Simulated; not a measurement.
# Strain and the gap of LaBi (zincblende)

LaBi built on the zincblende prototype, relaxed with r2SCAN. Space group F-43m (No. 216), cubic; conventional cell a = 7.388 Å, 50.41 Å³ an atom. Around La lie 4 Bi at 3.20 Å; around Bi lie 4 La at 3.20 Å.

The axes x, y and z are those of this cell:
```yaml
crystal:
  lattice:
    - [0.00000, 3.69402, 3.69402]
    - [3.69402, 0.00000, 3.69402]
    - [3.69402, 3.69402, 0.00000]
  atoms:
    - { symbol: La, position: [0.00000, 0.00000, 0.00000] }
    - { symbol: Bi, position: [0.25000, 0.25000, 0.25000] }
```

Unstrained: HSE06 gives a direct gap of 1.738 eV at W. Meshes: HSE06 4×4×4. Strains are changes of length per length. After each strain the atoms were relaxed again with r2SCAN within the symmetry that the strain leaves, so tilts or polar shifts that break it weren't tested; points keep the names that they have in the unstrained zone. All values are calculated for a non-magnetic cell, which may be hypothetical.

Changes of the least gap in eV (an overlap counts as a negative gap):
```json
{"strain": "biaxial -2.8 % in x and y, z held", "volume change (%)": "-5.5", "space group": "I-4m2", "HSE06": "-0.101"}
{"strain": "epitaxial -1.51 % in the plane normal to [111], free normal strain +2.33 %", "volume change (%)": "-0.7", "space group": "R3m", "HSE06": "-0.044"}
```

Biaxial -2.8 % in x and y, z held. HSE06: the gap goes from 1.738 to 1.637 eV (-0.101 eV); least and direct gap lie within 0.04 eV, so its kind isn't settled.

Epitaxial -1.51 % in the plane normal to [111], free normal strain +2.33 %. HSE06: the gap goes from 1.738 to 1.694 eV (-0.044 eV); it turns from direct (W) to indirect (X → (0.255, -1/2, -0.255)); least and direct gap lie within 0.04 eV, so its kind isn't settled.

Spin-orbit coupling is left out; in compounds of Pb, Bi, Tl or Hg it can lower a gap by up to about 1 eV, split its edges or invert the bands.

Where an edge lies off the special points, it is a point of the mesh or the k point where a search put PBE's edge or least direct gap, reused for the other functionals, whose own edges may lie a little apart.

Coordinates of k points refer to the reciprocal vectors of the primitive cell of the runs.

The meshes of the hybrids are coarse, so their gaps aren't converged to the digits shown.

Timing: 3 timed runs behind this (HSE06 single point; inputs of 2 atoms) needed 43 to 52 s of wall time each, on 2 to 4 threads (processor not recorded). Launch command of the longest: `dft run input.yaml --threads 2 --pin off --max-ram 2211MiB --backend cpu --events-out ev --progress --plain --runs-dir out`. The program was a development build.
